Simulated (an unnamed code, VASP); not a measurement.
# SnSe: VASP beside the unnamed code

```
CELL_PARAMETERS angstrom
3.91426 0.00000 0.00000
-1.95713 3.38985 0.00000
0.00000 0.00000 26.90375
ATOMIC_POSITIONS crystal
Sn 0.33333 0.66667 0.31558
Se 0.66667 0.33333 0.37338
```

Alike in both runs: functional PBE; k mesh 12 × 12 × 1; occupations gaussian, width 0.02 eV; no spin polarisation.

The unnamed code relaxed the structure, and its values are those at the end. VASP's run is a single point on that final structure, the one shown.

```csv
,VASP,unnamed code
version,VASP 6.6.1,unnamed code
potentials or method,"VASP PAW PBE potentials, release 64 (Sn_d, Se)","scalar-relativistic, plane waves, PAW"
plane-wave cutoff (eV),520,420
valence electrons in the cell,20,30
```

The unnamed code gave:

| Property | Result |
| --- | --- |
| gap on the k mesh at the Fermi level (eV) | 2.26 |
| least direct gap on the mesh (eV) | 2.48 |
| rms of the force components (eV/Å) | 0.000 |

Problem. Which values does VASP return?

Solution. gap on the k mesh at the Fermi level (eV): 2.24; least direct gap on the mesh (eV): 2.46; rms of the force components (eV/Å): 0.019.

The two sets of potentials don't hold the same shells in valence. The unnamed code warned: «slab_cell_height_set».

Caveats: spin-orbit coupling is left out, which moves the levels of the heavy elements.

Cost of the runs:

|  | VASP | unnamed code |
| --- | --- | --- |
| wall time | not given | 17 s |
| run on | 1 core | 4 threads |
| processor | Intel Xeon Platinum 8488C (Sapphire Rapids) | Intel Xeon Platinum 8488C (Sapphire Rapids) |
| launch command | `mpirun -np 1 vasp_std > vasp.out` | `dft run input.yaml --threads 4 --pin off --max-ram 11264MiB --backend cpu --events-out ev --progress --plain --runs-dir out` |

Each time is that of a single run on a host shared with other jobs, which can slow it. The unnamed code's time covers its whole relaxation, of 5 steps. The unnamed code was a development build.
